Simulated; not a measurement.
input.yaml

```yaml
crystal:
  lattice:
    - [-2.1245656357, 2.1245656357, 2.1245656357]
    - [2.1245656357, -2.1245656357, 2.1245656357]
    - [2.1245656357, 2.1245656357, -2.1245656357]
  atoms:
    - { symbol: Yb, position: [0.0, 0.0, 0.0] }
hamiltonian:
  xc: revpbe
  pseudopotentials:
    kind: paw
    paw:
      Yb: "pseudopotentials/Yb.paw"
basis:
  ecutwfc: 420
  fft_grid_basis: typed
kpoints:
  mp_grid: { grid: [12, 12, 12], shift: [0, 0, 0] }
magnetization:
  spin_polarized: false
scf:
  occupations: { method: fermi_dirac, width: 0.1 }
  lower_state_search: "off"
output:
  stress: true
  write_density: true
  write_potential: true
  elf: true
  volumetric_format: npy
```

and its output:

```
Engine: dft, aarch64-unknown-linux-gnu
Pseudopotentials: kind: paw
Pseudopotential: Yb, paw, valence charge 24, recommended cutoff 420 eV (normal) 
Functional definition: revPBE
  parameter kappa = 1.245
  parameter beta = 0.06672455060314922
  exchange = pbe_x(kappa = kappa, mu = beta*pi^2/3)
  correlation = pbe_c(beta = beta)
Crystal: 1 atoms, lattice volume = 38.359 Å³
Basis set: ecut = 420 eV, 767 PW (Γ)
Bands: 16, of which v1, the nominal top of the filled ones, is band 12 counted from 1 (11 counted from 0)
Symmetry: 48 space group operations
Space group: Im-3m (ITA 229), of the structure as read, at distance tolerance 3.4e-5 Å
k-points: 72 of 1728
Non-local potential: Yb, projectors of the file, l = 0: 3, l = 1: 2, l = 2: 2, l = 3: 3
PAW form: soft (Blöchl's): semilocal exchange-correlation on the pseudo side does not see the compensation charge
PAW frozen core: Yb, regenerated for the run's functional, and the local potential with it (the file was generated under x = pbe(κ = 0.804, μ = 0.2195149727645171), c = pbe(β = 0.06672455060314922))
PAW one-centre angular grid: Yb, 590 points (default); XC on 64 Gauss nodes
Initial density: superposition of atomic densities (neutral atoms: chi_scale 0, normalization atom), corrected by the library's trained network
Initial wavefunctions: pseudopotential atomic-orbital guess
Functional: x = revpbe(κ = 1.245, μ = 0.2195149727645171), c = pbe(β = 0.06672455060314922)
SCF iter   1: F=—  HF=-13803.731682 eV  |F-HF|=—  |Δ(HF+E_count)|=         —  Δρ=8.90e-3  dr2=2.67e-2  ethr=1.77e-3  ⟨swp⟩=5.2  Hψ=5498  notcnv=0
SCF iter   2: F=—  HF=-13803.722498 eV  |F-HF|=—  |Δ(HF+E_count)|=   9.18e-3  Δρ=3.89e-3  dr2=5.31e-3  ethr=1.11e-4  ⟨swp⟩=2.0  Hψ=2587  notcnv=0
SCF iter   3: F=—  HF=-13803.721071 eV  |F-HF|=—  |Δ(HF+E_count)|=   1.43e-3  Δρ=2.01e-3  dr2=1.56e-3  ethr=2.21e-5  ⟨swp⟩=1.0  Hψ=1157  notcnv=0
SCF iter   4: F=—  HF=-13803.720744 eV  |F-HF|=—  |Δ(HF+E_count)|=   3.28e-4  Δρ=3.31e-4  dr2=2.63e-5  ethr=6.49e-6  ⟨swp⟩=2.9  Hψ=2087  notcnv=0
SCF iter   5: F=—  HF=-13803.720780 eV  |F-HF|=—  |Δ(HF+E_count)|=   3.60e-5  Δρ=1.25e-4  dr2=6.07e-6  ethr=1.09e-7  ⟨swp⟩=2.5  Hψ=2014  notcnv=0
SCF iter   6: F=—  HF=-13803.720783 eV  |F-HF|=—  |Δ(HF+E_count)|=   3.30e-6  Δρ=5.08e-5  dr2=1.42e-6  ethr=2.53e-8  ⟨swp⟩=2.0  Hψ=1767  notcnv=0
SCF iter   7: F=—  HF=-13803.720783 eV  |F-HF|=—  |Δ(HF+E_count)|=   1.22e-7  Δρ=6.84e-6  dr2=2.63e-8  ethr=4.17e-10  ⟨swp⟩=9.0  Hψ=9809  notcnv=0
SCF iter   8: F=-13803.720783 eV  HF=-13803.720783 eV  |F-HF|=2.12e-9  |Δ(HF+E_count)|=   1.30e-8  Δρ=3.22e-6  dr2=2.32e-9  ethr=1.10e-10  ⟨swp⟩=8.8  Hψ=7996  notcnv=0
SCF 1 converged in 8 iterations: F = -13803.720783 eV  dr2 = 2.32e-9
SCF converged after 8 iterations
Free energy (F): -13803.720783 eV
Harris-Foulkes:  -13803.720783 eV  (|F-HF|=2.12e-9)
Internal energy: -13803.636833 eV  (E = F + TS)
E sigma→0 (E₀):  -13803.678808 eV
Entropy (-TS):   -0.083950 eV (-83.950 meV/atom)
Fermi energy:    9.978365 eV
--- Per-component energies (eV) ---
  E_band       = -19.883397
  E_kinetic    = 352.537764
  E_local      = -6420.838741  (includes V_loc(G=0)·N_el)
  E_nonlocal   = 550.670851
  E_hartree    = 2791.748914
  E_xc         = -162.700283
  E_vxc        = -202.077824  (∫ρ·V_xc dr)
  E_paw        = -7363.106422  (= ΣΔE_a)
  E_vpaw       = 116.331350  (= ΣTr[D̂ρ^β])
  E_aug_tail   = 0.000003  (compensation charges beyond the density's cutoff)
  E_ewald      = -3551.845407
  E_core_change = -0.103513  (= ΣΔE_core)
  E_smearing   = -0.083950  (= −TS)
  E_closure    = -0.000000  (closes the sum)
  Σ components = -13803.720783   (vs F -13803.720783, Δ=0.00e0)
--- Stress (GPa, compression-positive) ---
       -0.640071      -0.000000      -0.000000
       -0.000000      -0.640071       0.000000
       -0.000000       0.000000      -0.640071
  P = ⅓ Tr σ = -0.6401 GPa (-6.401 kbar)
--- Band table (eV; the first three rows and the last of 72) ---
  k-point 0: bands = ["-41.8191", "-14.0529", "-14.0529", "-14.0529", "4.9563", "9.3992", "9.3992", "9.3992", "9.5068", "9.5068", "9.5068", "9.5307", "12.8451", "12.8451", "12.8451", "14.6167"]
  k-point 1: bands = ["-41.8182", "-14.0717", "-14.0590", "-14.0528", "5.1156", "9.4002", "9.4009", "9.4032", "9.5022", "9.5045", "9.5046", "9.5239", "12.7099", "12.7575", "13.0082", "14.4169"]
  k-point 2: bands = ["-41.8158", "-14.1229", "-14.0759", "-14.0528", "5.5772", "9.4038", "9.4047", "9.4153", "9.4902", "9.4906", "9.4994", "9.5162", "12.3701", "12.3758", "13.4856", "14.2188"]
  k-point 71: bands = ["-41.7954", "-14.2487", "-14.2487", "-14.2487", "9.3990", "9.4318", "9.4318", "9.4318", "9.5163", "9.5163", "9.5163", "9.5592", "9.5592", "14.7636", "14.7636", "14.7636"]
```

Cost: the revPBE equation of state behind this took 1.9 s of wall time on 2 threads (processor not recorded). The program was a development build.
